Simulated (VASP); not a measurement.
Crystal: HoSe.

```
CELL_PARAMETERS angstrom
3.45253 0.00000 0.00000
0.00000 3.45253 0.00000
0.00000 0.00000 3.45253
ATOMIC_POSITIONS crystal
Ho 0.00000 0.00000 0.00000
Se 0.50000 0.50000 0.50000
```

The cell comes from a database or a generator and needn't be the stable form of this composition.

```yaml
Program: VASP 6.6.1
Task: relaxation of cell and atoms
Functional: revPBE
Dispersion: D2
Potentials_or_basis: VASP PAW PBE potentials, release 64 (Ho, Se)
Cutoff: 600 eV
k_mesh: 6 × 6 × 6
Occupations: fermi-dirac, width 0.05 eV
Spin: collinear spin, ferromagnetic start
Starting_moments: "[4.0, 0.0] μB"
```

At the start: pressure 12.1 GPa; volume 20.58 Å³/atom.

Task: Where does the relaxation end?

Result: Over 4 steps the energy falls by 62.4 meV/atom and the volume is 23.34 Å³/atom (+13.4 %); space group Pm-3m (No. 221, to 0.05 Å); moment 3.49 μB per cell.

Step by step:
| step | energy change (eV) | largest force (eV/Å) | pressure (GPa) | volume (Å³) |
| --- | --- | --- | --- | --- |
| 1 | 0.0000 | 0.0000 | 12.06 | 41.15 |
| 2 | -0.0301 | 0.0000 | -6.52 | 51.09 |
| 3 | -0.1211 | 0.0000 | 1.42 | 45.84 |
| 4 | -0.1248 | 0.0000 | -0.05 | 46.67 |

Final structure:
```cif
data_structure
_symmetry_space_group_name_H-M 'P 1'
_symmetry_Int_Tables_number 1
_cell_length_a 3.6004
_cell_length_b 3.6004
_cell_length_c 3.6004
_cell_angle_alpha 90.000
_cell_angle_beta 90.000
_cell_angle_gamma 90.000
_cell_volume 46.67
loop_
_atom_site_label
_atom_site_type_symbol
_atom_site_fract_x
_atom_site_fract_y
_atom_site_fract_z
_atom_site_occupancy
Ho1 Ho 0.00000 0.00000 0.00000 1
Se1 Se 0.50000 0.50000 0.50000 1
```

Caveat: the magnetic or orbital state may not be the lowest; atom-pairwise D2, TS and ULG terms overbind metals; the PAW data sets were made with another functional, which shifts forces and pressure a little; without U or exact exchange the f levels are misplaced, which can close gaps and shift moments and volumes; pairwise dispersion overbinds metals, which lowers pressure and volume.

Timing: the revPBE+D2 cell relaxation behind this (2 atoms in its input) needed 2.8 min of wall time on one MPI rank of Intel Xeon 6975P-C (Granite Rapids). The command was `mpirun -np 1 vasp_std > vasp.out`. The host was shared, so the time is rough.
